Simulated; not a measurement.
# Co, omega (AlB2-type): geometry optimisation

All numbers below come from DFT, BLYP, plane waves (420 eV) with PAW, scalar-relativistic. (PAW data from PBE, frozen cores regenerated.)

k-point mesh 9×9×13, Fermi-Dirac smearing 0.05 eV, starting moments 1.70 ×3 μB. Cell and atoms relax.

Starting structure:

```xyz
3
Lattice="3.9701 0.0000 0.0000 -1.9851 3.4382 0.0000 0.0000 0.0000 2.4337" Properties=species:S:1:pos:R:3 pbc="T T T"
Co    0.0000    0.0000    0.0000
Co    0.0000    2.2922    1.2168
Co    1.9851    1.1461    1.2168
```

Q: What cell does the relaxation end in?

A: P6/mmm (spin ignored) with a = 4.019 Å, c = 2.480 Å (c/a = 0.617); 11.56 Å³ per atom against 11.07 at the start (4.4 %).

Q: How much energy does the relaxation gain?

A: 13.0 meV per atom.

Path of the relaxation (the plane waves are chosen anew near the end, which can shift the energy a little):

| step | E − E(final) (meV/atom) | V (Å³/atom) | P (GPa) | max force (eV/Å) |
| --- | --- | --- | --- | --- |
| 0 | 13.00 | 11.074 | 8.72 | 0.000 |
| 1 | 3.03 | 11.339 | 3.63 | 0.000 |
| 2 | 0.89 | 11.536 | 0.21 | 0.000 |
| 3 | 0.90 | 11.549 | 0.00 | 0.000 |
| 4 | 0.01 | 11.549 | 0.20 | 0.000 |
| 5 | 0.02 | 11.561 | 0.01 | 0.000 |
| 6 | 0.00 | 11.561 | 0.01 | 0.000 |

Q: Which magnetic state does it end in?

A: ferromagnetic, net 1.66 μB per atom; moments 1.75 ×2, 1.69 μB.

The BLYP relaxation behind this (3 atoms in its input) took 59 s (wall time) on 2 threads (processor not recorded). The program was a development build.
